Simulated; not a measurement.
The calculation used DFT PBE, scalar-relativistic, plane waves, PAW. Settings: cutoff 420 eV, Γ-centred meshes spaced at most about 0.3 Å⁻¹, and about 0.25 Å⁻¹ or finer for metals (2π included), Gaussian smearing. No spin polarisation.

Temperature and zero-point effects are left out.

Problem. Order these relaxed structures of Sc₂GaAs₃ by energy, lowest first, with the energy over the lowest of them.
A.

```
CELL_PARAMETERS angstrom
3.34011 -5.77726 0.00000
3.34011 5.77726 0.00000
-2.22418 0.00000 6.42772
ATOMIC_POSITIONS crystal
Sc 0.00000 0.00000 0.50000
Sc 0.33623 0.66377 0.50000
Sc 0.66377 0.33623 0.50000
Sc 0.50000 0.50000 0.00000
Ga 0.83179 0.16820 0.00000
Ga 0.16820 0.83179 0.00000
As 0.41696 0.07784 0.75265
As 0.92217 0.58304 0.24735
As 0.58304 0.92217 0.24735
As 0.07784 0.41696 0.75265
As 0.75825 0.75825 0.75660
As 0.24175 0.24175 0.24340
```

B.

```
CELL_PARAMETERS angstrom
3.77869 0.00000 0.00000
0.00000 3.77869 0.00000
0.00000 0.00000 10.13927
ATOMIC_POSITIONS crystal
Sc 0.00000 0.00000 0.92462
Sc 0.50000 0.50000 0.64894
Ga 0.50000 0.50000 0.16961
As 0.00000 0.00000 0.63475
As 0.00000 0.00000 0.20992
As 0.50000 0.50000 0.91216
```

Solution. A (0 meV/atom), B (14 meV/atom). Forms: A C2/m; B P4mm. Counting As atoms around Ga and Sc (those within 1.25 times the shortest such distance or 1.15 times the sum of covalent radii, 1.27 where that leaves under three; a slash parts the counts of unlike sites): A has Sc 6, Ga 6; B has Sc 5/6, Ga 5. Both come from invented guesses. The lowest form computed isn't among them: it has Sc and Ga ordered on rock salt sites, space group I4/mmm (No. 139), 20.8 Å³/atom and lies 79 meV/atom below the best shown.

The k mesh leaves some 4 meV/atom of noise in the energy of each metallic cell. No dispersion correction is applied, so the spacing and binding between layers, chains or molecules are poorly described (P4mm), and this can change margins and order among such cells. Cells relaxed within their symmetry can be saddle points. Some candidate types were left out of the draw beforehand, so a known form may be missing.
